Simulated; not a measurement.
Level of theory: DFT PBE, scalar-relativistic, plane waves, PAW. All cells share a 420 eV cutoff and Γ-centred k meshes spaced about 0.3 Å⁻¹ or finer (0.25 for metals, 2π included). No spin polarisation.

Relaxed structures of AlMoW₃, with energies over the first row. Coordination counts all near atoms (those within 1.25 times the shortest distance at each site; a plus sign parts nearer from farther groups; a slash parts the counts of unlike sites).

```tsv
#	form	sites	V (Å³/atom)	coordination	ΔE (meV/atom)
1	P4mm	Al 1b; Mo 1b; W 1b, 1a, 1a	17.5	Al 10+4, Mo 6, W 6/13	0
2	P4mm	Al 1b; Mo 1a; W 2c, 1a	18.4	Al 4+8, Mo 9, W 5/8+2	317
```

A further structure, relaxed alike:

```
Al Mo W
1.0
     3.38582    0.00000    0.00000
     0.00000    3.38582    0.00000
     0.00000    0.00000    7.82899
Al Mo W
1 1 3
Direct
  0.00000 0.00000 0.00000
  0.00000 0.00000 0.50000
  0.50000 0.50000 0.00000
  0.50000 0.50000 0.31808
  0.50000 0.50000 0.68192
```

**Question.** Place it among the others.

**Answer.** It is the highest, 506 meV/atom above row 1, with space group P4/mmm (No. 123) and 17.9 Å³/atom. Counting all near atoms, this cell has Al 4, Mo 8+4, W 1+5/6 and row 1 has Al 10+4, Mo 6, W 6/13. Around Al lie 4 W at 2.39 Å; Mo is surrounded by 8 W at 2.79 Å and 4 Mo at 3.39 Å; around W on a site of symmetry 4/mmm lie 4 Al at 2.39 Å, 2 W at 2.49 Å and 4 W at 3.39 Å; W on a site of symmetry 4mm is surrounded by 1 W at 2.49 Å, 4 Mo at 2.79 Å, 1 W at 2.85 Å and 4 W at 3.39 Å.

Even the lowest cell shown lies +0.57 eV/atom against the elements' standard structures at this level. These runs have no spin–orbit coupling, which can matter for W. Trial moments fell under 0.15 μB along the way in P4mm and P4/mmm; another start might hold them. With atoms moved at random, row 1 (by 0.50 eV/atom) fell into a lower structure. Row 2 and the further cell had no clear such test and can be saddle points. Some structure types and database cells were kept out of the candidates from the start, so a known form may be missing.

Wall time of the runs, where recorded: PBE single point (3 runs, 5 atoms), 25 to 42 s each on one thread; PBE cell relaxation (3 runs, 5 atoms), 77 s to 4.4 min each on one thread; PBE phonon run, 11 min on 3 threads. They ran on Arm Neoverse N1. Launch command of the longest: `dft run input.yaml --threads 3 --pin off --max-ram 7680MiB --backend cpu --events-out ev --progress --plain --runs-dir out`. This isn't a like-for-like benchmark. The hosts were shared with other jobs. The program was a development build.
